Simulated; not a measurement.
**RbRhO$_{3}$: input and output**

Input file of the program:

```yaml
crystal:
  lattice:
    - [4.243875, -0.003987, 0.011082]
    - [-0.003987, 4.27658, -0.023054]
    - [0.011082, -0.023054, 4.233392]
  atoms:
    - { symbol: Rb, position: [0.538491, 0.52204, 0.485184] }
    - { symbol: O, position: [0.474971, 0.004245, 0.99699] }
    - { symbol: O, position: [0.99983, 0.514319, 0.005192] }
    - { symbol: O, position: [0.015958, 0.031198, 0.480697] }
    - { symbol: Rh, position: [0.022882, 0.008723, 0.024912], spin: 1, spin_axis: [1.0, -0.00094, 0.00261] }
kpoints:
  mp_grid: { grid: [4, 4, 4], shift: [0.5, 0.5, 0.5] }
magnetization:
  noncollinear: true
  spin_orbit: true
scf:
  occupations: { method: fermi_dirac }
  lower_state_search: "off"
  max_iter: 200
hamiltonian:
  pseudopotentials: { kind: paw_fr }
  xc: r2scan
basis:
  ecutwfc: 500
  fft_grid_basis: typed
output:
  forces: true
  stress: true
  eigenvalues: true
  bader: true
  populations: true
  elf: true
  write_potential: true
  volumetric_format: npy
  dos:
    e_range: [-12, 8]
    de: 0.05
    projected: { site_lists: { O: [O], Rb: [Rb], Rh: [Rh] } }
    method: { smearing: { sigma: 0.1, scheme: gaussian } }
checkpoint:
  read: saved_state
```

The run starts from an earlier solution of this cell. Magnetic state (reached from a saved solution, and it need not be the lowest): O2 along (1.00, 0.00, 0.00), O3 along (1.00, 0.00, 0.00), O4 along (1.00, 0.00, 0.00), Rh5 along (1.00, 0.00, 0.00).

Excerpt of what it printed:

```
Pseudopotentials: kind: paw_fr
Pseudopotential: Rb, paw_fr, valence charge 9, recommended cutoff 500 eV (meta_gga), Rb.paw#standard-fr
Pseudopotential: O, paw_fr, valence charge 6, recommended cutoff 500 eV (meta_gga), O.paw#standard-fr
Pseudopotential: Rh, paw_fr, valence charge 17, recommended cutoff 500 eV (meta_gga), Rh.paw#standard-fr
Functional definition: r2SCAN
  exchange = r2scan_x(k0 = k0, k1 = k1, a1 = a1)
  correlation = r2scan_c
Crystal: 5 atoms, lattice volume = 76.830 Å³
Basis set: ecut = 500 eV, 1937 PW (Γ), exchange–correlation on 128×128×128 points (64 copies of the dense FFT grid, shifted against one another)
Bands: 54, of which v1, the nominal top of the filled ones, is band 44 counted from 1 (43 counted from 0)
Symmetry: 1 space group operations
Magnetic group: BNS 1.1 (UNI 1), of the structure as read, at distance tolerance 4.3e-5 Å
k-points: 64
Initial density: read from a saved state, or passed on in memory by an earlier SCF of this step, an earlier step, the calling program or the single point that the run made first
Starting moments: Σ|m| = 1 μB on 1 of 5 sites; this step starts from the density that it was given
Functional: x = r2scan, c = r2scan; τ floored in thin density (d = 2e-4 eV/Å³)
Magnetization: |M| = 2.3718 μB,  M = (+2.3718, -0.0020, +0.0035) μB
Absolute magnetization: 2.4509 μB (∫|m|, with the PAW one-centre terms)
  site 0: m = (+0.0093,  0.0000, +0.0000) μB, |m| = 0.0093 μB  (R = 1.16 Å)
  site 1: m = (+0.3706, -0.0004, +0.0008) μB, |m| = 0.3707 μB  (R = 0.79 Å)
  site 2: m = (+0.3694, -0.0003, +0.0006) μB, |m| = 0.3694 μB  (R = 0.87 Å)
  site 3: m = (+0.3858, -0.0003, +0.0006) μB, |m| = 0.3858 μB  (R = 0.80 Å)
  site 4: m = (+0.9124, -0.0007, +0.0013) μB, |m| = 0.9124 μB  (R = 0.79 Å)
Free energy (F): -11383.8925 eV
Harris-Foulkes:  -11383.8925 eV  (|F-HF|=1.64e-9)
Internal energy: -11383.8138 eV  (E = F + TS)
E sigma→0 (E₀):  -11383.8531 eV
Entropy (-TS):   -0.0786 eV (-15.723 meV/atom)
Fermi energy:    6.6866 eV
--- Per-component energies (eV) ---
  E_band       = -445.4863
  E_kinetic    = 1273.1367
  E_local      = -4247.7544  (includes V_loc(G=0)·N_el)
  E_nonlocal   = 668.1550
  E_hartree    = 1499.8468
  E_xc         = -554.6564
  E_vxc        = -771.9277  (∫ρ·V_xc dr)
  E_paw        = -6703.0497  (= ΣΔE_a)
  E_vpaw       = -416.2913  (= ΣTr[D̂ρ^β])
  E_aug_tail   = 0.0036  (compensation charges beyond the density's cutoff)
  E_vtau       = 49.4971  (kinetic-family band-sum trace: ∫τ·v_τ [+ j·A + Jᵃ·Aᵃ] dr)
  E_ewald      = -3318.8821
  E_core_change = -0.6133  (= ΣΔE_core)
  E_smearing   = -0.0786  (= −TS)
--- Forces (eV/Å), atoms counted from 1 ---
  atom   1  Rb    -0.3559    -0.0930     0.2967
  atom   2  O     -0.4361     0.1212    -0.2304
  atom   3  O     -0.1476     0.3035    -0.3068
  atom   4  O     -0.3673    -0.1406    -0.6690
  atom   5  Rh     1.3068    -0.1911     0.9096
--- Stress (GPa, compression-positive) ---
      -13.4046       0.0495      -0.4707
        0.0490     -17.6381      -0.0060
       -0.4682      -0.0060     -13.3176
  P = ⅓ Tr σ = -14.7868 GPa (-147.868 kbar)
--- Löwdin populations: 5 sites ---
  site symbol       q [e]
     0     Rb      8.1805
     1      O      6.6550
     2      O      6.7102
     3      O      6.6582
     4     Rh     15.5952
  spilling = 0.0046 (of n_electrons = 44.0000)
```

Origin: a cell with some sites substituted, so it need not be a known compound. Caveats: the k mesh is coarse if the cell is a metal; atoms or cell far from equilibrium.

Cost: the run behind this (5 atoms in its input) took 3 min on 2 threads (processor not recorded). The program was a development build.
